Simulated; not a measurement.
**Energy ranking of Be₂Zn₃Te₅ structures**

Computed with DFT PBE, scalar-relativistic, plane waves, PAW. Settings: cutoff 420 eV, Γ-centred meshes spaced at most about 0.3 Å⁻¹, and about 0.25 Å⁻¹ or finer for metals (2π included), Gaussian smearing. No spin polarisation.

The zero of energy is the elements' standard structures at the same level; no fitted shifts are applied.

These are static total energies at zero pressure. Only the structures computed here compete, so a lower one can exist. The k mesh leaves some 4 meV/atom of noise in the energy of each metallic cell. These runs have no spin–orbit coupling, which can matter for Te. The reference form of Te is held partly by dispersion forces, which this level lacks.

Invented guesses were relaxed alike, and ends that match in structure were merged. ΔE counts from the first row. Coordination counts Te atoms around Be and Zn (those within 1.25 times the shortest such distance or 1.15 times the sum of covalent radii, 1.27 where that leaves under three). The ends were matched against large subsets of the Crystallography Open Database and the Materials Project, so a missing match doesn't prove that a structure is unreported.

```
#                          reached from  type and space group  atoms  Å³/atom  coordination  ΔE (meV/atom)  gap on mesh (eV)  in databases
1  Be and Zn ordered on rock salt sites        R-3m (No. 166)     10     22.1    Be 6, Zn 6              0              0.00      no match
2  Be and Zn ordered on rock salt sites        R-3m (No. 166)     10     22.2    Be 6, Zn 6              3              0.00      no match
3  Be and Zn ordered on rock salt sites      I4/mmm (No. 139)     10     22.3    Be 6, Zn 6             25              0.00      no match
```

The first two are tied within the noise. The first: Space group R-3m (No. 166), trigonal, a = 3.946 Å, c = 49.151 Å. Be is surrounded by 6 Te at 2.70–2.72 Å; Zn on a site of symmetry 3m is surrounded by 6 Te at 2.84–2.90 Å; Zn on a site of symmetry -3m is surrounded by 6 Te at 2.88 Å; Te on a site of symmetry -3m is surrounded by 6 Zn at 2.84 Å; Te on a site of symmetry 3m is surrounded by 3 Be at 2.70 Å and 3 Zn at 2.90 Å; 1 more site not described. Its energy over the elements is −0.03 eV/atom. It lies below the elements, which doesn't yet make it stable against other compounds or structures. An observed structure of this formula, if there is one, may be missing.

```
Be Zn Te
1.0
     1.97292    1.13906   16.38353
    -1.97292    1.13906   16.38353
     0.00000   -2.27813   16.38353
Be Zn Te
2 3 5
Direct
  0.10064 0.10064 0.10064
  0.89936 0.89936 0.89936
  0.29892 0.29892 0.29892
  0.70108 0.70108 0.70108
  0.50000 0.50000 0.50000
  0.00000 0.00000 0.00000
  0.40433 0.40433 0.40433
  0.79738 0.79738 0.79738
  0.20262 0.20262 0.20262
  0.59567 0.59567 0.59567
```

The second: Space group R-3m (No. 166), trigonal, a = 3.954 Å, c = 49.106 Å. Be has 6 Te at 2.65–2.80 Å; Zn on a site of symmetry -3m has 6 Te at 2.86 Å; Zn on a site of symmetry 3m has 6 Te at 2.81–2.95 Å; around Te on a site of symmetry 3m lie 6 Zn at 2.81–2.86 Å; 2 more sites not described. Counting Te atoms around Be and Zn, the first and the second both have Be 6, Zn 6. Cells relaxed within their symmetry can be saddle points.

```cif
data_structure
_symmetry_space_group_name_H-M 'P 1'
_symmetry_Int_Tables_number 1
_cell_length_a 16.5271
_cell_length_b 16.5271
_cell_length_c 16.5271
_cell_angle_alpha 13.741
_cell_angle_beta 13.741
_cell_angle_gamma 13.741
_cell_volume 221.65
loop_
_atom_site_label
_atom_site_type_symbol
_atom_site_fract_x
_atom_site_fract_y
_atom_site_fract_z
_atom_site_occupancy
Be1 Be 0.19954 0.19954 0.19954 1
Be2 Be 0.80046 0.80046 0.80046 1
Zn1 Zn 0.00000 0.00000 0.00000 1
Zn2 Zn 0.59830 0.59830 0.59830 1
Zn3 Zn 0.40170 0.40170 0.40170 1
Te1 Te 0.29838 0.29838 0.29838 1
Te2 Te 0.89374 0.89374 0.89374 1
Te3 Te 0.50000 0.50000 0.50000 1
Te4 Te 0.10626 0.10626 0.10626 1
Te5 Te 0.70162 0.70162 0.70162 1
```
